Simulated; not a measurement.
Input

```yaml
crystal:
  lattice:
    - [2.5647005513, 0.0, 0.0]
    - [0.0, 2.5647005513, 0.0]
    - [0.0, 0.0, 2.5647005513]
  atoms:
    - { symbol: Re, position: [0.0, 0.0, 0.0] }
hamiltonian:
  xc: r2scan
  pseudopotentials:
    kind: paw
    paw:
      Re: "pseudopotentials/Re.paw"
basis:
  ecutwfc: 500
  fft_grid_basis: typed
kpoints:
  mp_grid: { grid: [14, 14, 14], shift: [0, 0, 0] }
magnetization:
  spin_polarized: false
scf:
  occupations: { method: fermi_dirac, width: 0.1 }
  lower_state_search: "off"
output:
  stress: true
  write_density: true
  write_potential: true
  elf: true
  volumetric_format: npy
```

Output

```
Engine: dft, x86_64-unknown-linux-gnu
Pseudopotentials: kind: paw
Pseudopotential: Re, paw, valence charge 15, recommended cutoff 500 eV (meta_gga) 
Functional definition: r2SCAN
  parameter k0 = 0.174
  parameter k1 = 0.065
  parameter a1 = 4.9479
  exchange = r2scan_x(k0 = k0, k1 = k1, a1 = a1)
  correlation = r2scan_c
Crystal: 1 atoms, lattice volume = 16.870 Å³
Basis set: ecut = 500 eV, 437 PW (Γ), exchange–correlation on 80×80×80 points (64 copies of the dense FFT grid, shifted against one another)
Bands: 12, of which v1, the nominal top of the filled ones, is band 8 counted from 1 (7 counted from 0)
Symmetry: 48 space group operations
Space group: Pm-3m (ITA 221), of the structure as read, at distance tolerance 2.6e-5 Å
k-points: 120 of 2744
Non-local potential: Re, projectors of the file, l = 0: 3, l = 1: 2, l = 2: 2, l = 3: 1
PAW form: soft (Blöchl's): semilocal exchange-correlation on the pseudo side does not see the compensation charge
PAW frozen core: Re, regenerated for the run's functional (the file was generated under x = pbe(κ = 0.804, μ = 0.2195149727645171), c = pbe(β = 0.06672455060314922))
PAW one-centre angular grid: Re, 590 points (default); XC on 160 Gauss nodes
Initial density: superposition of atomic densities (neutral atoms: chi_scale 0, normalization atom), corrected by the library's trained network
Initial wavefunctions: pseudopotential atomic-orbital guess
Functional: x = r2scan, c = r2scan; τ floored in thin density (d = 2e-4 eV/Å³)
SCF iter   1: F=-10879.388589 eV  HF=-10879.372204 eV  |F-HF|=1.64e-2  |Δ(HF+E_count)|=         —  Δρ=8.82e-3  dr2=9.05e-3  dr2_τ=5.84e-2  ethr=1.77e-3  ⟨swp⟩=5.0  Hψ=9256  notcnv=0
SCF iter   2: F=-10879.391590 eV  HF=-10879.392022 eV  |F-HF|=4.32e-4  |Δ(HF+E_count)|=   1.98e-2  Δρ=5.22e-3  dr2=3.07e-3  dr2_τ=1.78e-4  ethr=6.03e-5  ⟨swp⟩=2.2  Hψ=3631  notcnv=0  defer=3
SCF iter   3: F=-10879.392706 eV  HF=-10879.392692 eV  |F-HF|=1.41e-5  |Δ(HF+E_count)|=   6.69e-4  Δρ=4.25e-4  dr2=1.84e-5  dr2_τ=3.35e-6  ethr=2.05e-5  ⟨swp⟩=2.1  Hψ=2629  notcnv=0  defer=3
SCF iter   4: F=-10879.392710 eV  HF=-10879.392707 eV  |F-HF|=2.96e-6  |Δ(HF+E_count)|=   1.50e-5  Δρ=1.23e-4  dr2=1.32e-6  dr2_τ=9.69e-8  ethr=1.23e-7  ⟨swp⟩=2.2  Hψ=2181  notcnv=0  defer=3
iter 5 did not close the SCF: its close was put off for the readings that it lacked (scf_convergence_deferred on its scf_iter line)
SCF iter   5: F=-10879.392710 eV  HF=-10879.392710 eV  |F-HF|=2.55e-8  |Δ(HF+E_count)|=   3.57e-6  Δρ=1.20e-5  dr2=1.48e-8  dr2_τ=3.66e-9  ethr=8.77e-9  ⟨swp⟩=2.0  Hψ=1864  notcnv=0  defer=3
SCF iter   6: F=-10879.392710 eV  HF=-10879.392710 eV  |F-HF|=2.38e-10  |Δ(HF+E_count)|=   3.53e-8  Δρ=1.33e-6  dr2=1.29e-10  dr2_τ=1.18e-10  ethr=9.89e-11  ⟨swp⟩=5.8  Hψ=7914  notcnv=0
SCF 1 converged in 6 iterations: F = -10879.392710 eV  dr2 = 1.29e-10
SCF converged after 6 iterations
Free energy (F): -10879.392710 eV
Harris-Foulkes:  -10879.392710 eV  (|F-HF|=2.38e-10)
Internal energy: -10879.354129 eV  (E = F + TS)
E sigma→0 (E₀):  -10879.373420 eV
Entropy (-TS):   -0.038581 eV (-38.581 meV/atom)
Fermi energy:    20.836399 eV
--- Per-component energies (eV) ---
  E_band       = -137.740624
  E_kinetic    = 540.640192
  E_local      = -941.676996  (includes V_loc(G=0)·N_el)
  E_nonlocal   = 52.258904
  E_hartree    = 337.457606
  E_xc         = -385.395053
  E_vxc        = -338.683041  (∫ρ·V_xc dr)
  E_paw        = -8690.025417  (= ΣΔE_a)
  E_vpaw       = -142.998763  (= ΣTr[D̂ρ^β])
  E_aug_tail   = -0.000034  (compensation charges beyond the density's cutoff)
  E_vtau       = 17.803723  (kinetic-family band-sum trace: ∫τ·v_τ [+ j·A + Jᵃ·Aᵃ] dr)
  E_ewald      = -1792.142460
  E_core_change = -0.470871  (= ΣΔE_core)
  E_smearing   = -0.038581  (= −TS)
  E_closure    = 0.000000  (closes the sum)
  Σ components = -10879.392710   (vs F -10879.392710, Δ=0.00e0)
--- Stress (GPa, compression-positive) ---
       -0.646039      -0.000000      -0.000000
        0.000000      -0.646039       0.000000
        0.000000       0.000000      -0.646039
  P = ⅓ Tr σ = -0.6460 GPa (-6.460 kbar)
--- Band table (eV; the first three rows and the last of 120) ---
  k-point 0: bands = ["-61.4214", "-22.0636", "-22.0636", "-22.0636", "11.0757", "14.9587", "14.9587", "24.5298", "24.5298", "24.5298", "36.6830", "36.6830"]
  k-point 1: bands = ["-61.4162", "-22.1350", "-22.0578", "-22.0578", "11.2561", "15.0029", "15.1500", "24.2634", "24.2634", "24.5486", "35.7239", "37.0538"]
  k-point 2: bands = ["-61.4015", "-22.3319", "-22.0414", "-22.0414", "11.7482", "15.1291", "15.7256", "23.5866", "23.5866", "24.6017", "33.8278", "38.0256"]
  k-point 119: bands = ["-61.1097", "-23.0649", "-23.0649", "-23.0649", "15.7211", "15.7211", "15.7211", "27.3923", "27.3923", "29.1294", "32.9043", "32.9043"]
```

Launched by

```sh
dft run input.yaml --threads 1 --pin off --max-ram 3584MiB --backend cpu --events-out ev --progress --plain --runs-dir out
```

On 1 thread of Intel(R) Xeon(R) Platinum 8259CL CPU @ 2.50GHz (Skylake/Cascade Lake) (shared host) this took about 7.7 s of wall time and 7.5 s of CPU time.
